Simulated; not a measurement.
A crystal relaxed with r2SCAN in a plane-wave code has space group Pm-3m (No. 221) and a = 4.079 Å.

```
atom  site       x       y       z
  Sr    1a  0.0000  0.0000  0.0000
  Xx    1b  0.5000  0.5000  0.5000
```

r2SCAN gives a direct gap of 0.91 eV at M. HSE06 gives a direct gap of 1.08 eV at M. Meshes: r2SCAN 6×6×6, HSE06 4×4×4.

Task: Which element is Xx?
A. Te
B. O
C. Se
D. S

Result: A. Xx is Te: SrTe (CsCl type). Around Sr lie 8 Te at 3.53 Å; around Te lie 8 Sr at 3.53 Å.

The calculation is spin-unpolarised, and the structure need not be a phase that has been made.

No spin-orbit coupling is included; it can move band edges with weight on the heavy atoms by tenths of an eV.

The meshes of the hybrids are coarse, so their gaps aren't converged to the digits shown.

Run times: 7 timed runs behind this (inputs of 2 atoms) took 1.1 to 27 s of wall time each (median 4.2 s), on 2 threads of Arm Neoverse V1. The hosts were shared with other jobs. The program was a development build.
